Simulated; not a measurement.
**Polymorphs of WCl2F2**

Theory: DFT PBE, scalar-relativistic, plane waves, PAW. All cells share a 420 eV cutoff and Γ-centred k meshes spaced at most about 0.3 Å⁻¹ (about 0.25 or finer for metals, 2π included). Spin is collinear in cells that carry moments; the others ran without spin or lost their moments.

Formation energies are uncorrected and refer to the elements' standard structures at the same level (Cl₂, F₂ as molecules).

All energies are static (0 K, no zero-point motion). The comparison covers the computed candidates alone. No dispersion correction is applied, so the spacing and binding between layers, chains or molecules are poorly described (P-3m1, I4/mmm at 18.2 Å³/atom, I4/mmm at 14.2 Å³/atom, P4/mmm), and this can change margins and order among such cells. These runs have no spin–orbit coupling, which can matter for W. A magnetic state wasn't ruled out in cells without spin, among them I4/mmm at 17.4 Å³/atom, I4/mmm at 18.2 Å³/atom. Another magnetic order may lie lower.

Invented guesses were relaxed alike, and ends that match in structure, energy and magnetic state were merged. ΔE counts from the first row. Coordination counts Cl or F atoms around W (for each partner element, those within 1.25 times its shortest distance or 1.15 times the sum of covalent radii, where it is the nearest in units of that sum or under 1.3; a plus sign parts groups by distance over the sum of covalent radii; the shortest distance is added where it exceeds 1.18 times the sum of covalent radii). The ends were matched against large subsets of the Crystallography Open Database and the Materials Project, so a missing match doesn't prove that a structure is unreported.

```
#            reached from  type and space group  atoms  Å³/atom    coordination  ΔE (meV/atom)  gap on mesh (eV)           moments  in databases
1  EuSi2Au2 type (I4/mmm)      I4/mmm (No. 139)      5     17.4           W 2+8              0              0.00              none      no match
2    Nd2TeS2 type (P-3m1)       P-3m1 (No. 164)      5     18.7           W 6+6             10              0.00  parallel, 1.1 μB      no match
3    Sc2BC2 type (I4/mmm)      I4/mmm (No. 139)      5     18.2           W 2+8            134              0.00              none      no match
4  DySi2Ru2 type (I4/mmm)      I4/mmm (No. 139)      5     14.2             W 8            692              0.00  parallel, 0.7 μB      no match
5  CeMg2Si2 type (P4/mmm)      P4/mmm (No. 123)      5     21.4  W 8 from 2.6 Å            950              0.00  parallel, 1.9 μB      no match
```

The lowest: Space group I4/mmm (No. 139), tetragonal, a = 5.360 Å, c = 6.062 Å. W has 2 F at 1.83 Å and 8 Cl at 3.08 Å; Cl is surrounded by 4 F at 2.70 Å, 2 Cl at 3.03 Å and 4 W at 3.08 Å; F has 1 W at 1.83 Å, 1 F at 2.41 Å and 4 Cl at 2.70 Å. Its energy over the elements is −0.59 eV/atom. Whether it is stable depends on the other phases of the system, which aren't compared here. An observed structure of this formula, if there is one, may be missing.

Space group I4/mmm (No. 139). a = 5.360 Å, b = 5.360 Å, c = 6.062 Å, α = 90.00°, β = 90.00°, γ = 90.00°
| atom | site | symmetry | x | y | z |
| --- | --- | --- | --- | --- | --- |
| W | 2a | 4/mmm | 0.0000 | 0.0000 | 0.0000 |
| Cl | 4d | -4m2 | 0.0000 | 0.5000 | 0.2500 |
| F | 4e | 4mm | 0.0000 | 0.0000 | 0.3014 |

The second: Space group P-3m1 (No. 164), trigonal, a = 3.666 Å, c = 8.031 Å. Around W lie 6 F at 2.18 Å and 6 Cl at 3.05 Å; Cl is surrounded by 4 F at 2.70–2.71 Å and 3 W at 3.05 Å; around F lie 3 W at 2.18 Å, 3 F at 2.34 Å and 4 Cl at 2.70–2.71 Å. Counting Cl or F atoms around W, the first has W 2+8 and the second has W 6+6. Cells relaxed within their symmetry can be saddle points.

```
CELL_PARAMETERS angstrom
3.66589 0.00000 0.00000
-1.83294 3.17475 0.00000
0.00000 0.00000 8.03130
ATOMIC_POSITIONS crystal
W 0.00000 0.00000 0.00000
Cl 0.33333 0.66667 0.72663
Cl 0.66667 0.33333 0.27337
F 0.33333 0.66667 0.06249
F 0.66667 0.33333 0.93751
```

Some candidate types were left out of the draw beforehand, so a known form may be missing.
